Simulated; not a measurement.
**AsP, a known structure type with other elements, at an estimated volume**

```xyz
16
Lattice="4.8417 4.4830 0.0000 4.8417 -4.4830 0.0000 1.9011 0.0000 -8.4565" Properties=species:S:1:pos:R:3 pbc="T T T"
As    5.3170    0.3407   -2.1141
As    6.2675   -0.3407   -6.3424
P     6.5423   -1.0212   -1.0994
P     4.0916   -1.0212   -3.1289
P     5.0422    1.0212   -7.3572
P     7.4929    1.0212   -5.3276
As    5.3170   -4.0275   -2.1141
As    6.2675    4.0275   -6.3424
As    7.3752   -1.8425   -2.8270
As    3.2588   -1.8425   -1.4013
As    4.2093    1.8425   -5.6295
As    8.3258    1.8425   -7.0553
P     5.6492   -2.6683   -3.6651
P     4.9848   -2.6683   -0.5632
P     5.9353    2.6683   -4.7915
P     6.5998    2.6683   -7.8933
```

Level: revPBE, no spin polarisation; 420 eV; 5×5×4 Γ-centred mesh; fermi-dirac occupations (width 0.1 eV); the program, fixed geometry.

**Electronic structure.** It is a metal, with about 12 states/eV a cell as the mean within 0.25 eV of the Fermi level, mostly P p (47 %) and As p (46 %).
**Stress.** The pressure is 19.9 GPa (compression positive), so with the atoms held at these fractions the cell would first expand; the forces are large, so a full relaxation may end otherwise. The principal stresses 16.0, 16.9, 26.8 GPa differ, so its shape would change too.
**Charges.** Bader charges in e: As +0.17 to +0.21, P -0.18. In the mean As gives up most and P takes most.
**Forces.** The largest is on P13 (and as large on other atoms): 5.56 eV/Å, components (-2.74, 1.14, -4.70). It makes 133° with the line to a nearest neighbour, As7 at 2.09 Å.
**Formation energy.** 0.75 eV an atom against the elements' usual phases (free molecules for gases, crystals otherwise, with no correction for O₂ or N₂), so at this geometry it isn't bound against them. Relaxing would lower it.

Origin: a known structure type with other elements, at an estimated volume, so it need not be a known compound. Caveats: many states at the Fermi level without spin polarisation, so a magnetic state may lie lower; atoms or cell far from equilibrium; forces of this functional can be a tenth off on these datasets.

The run behind this (16 atoms in its input) took 2.6 min (wall time) on 2 threads (processor not recorded). The program was a development build.
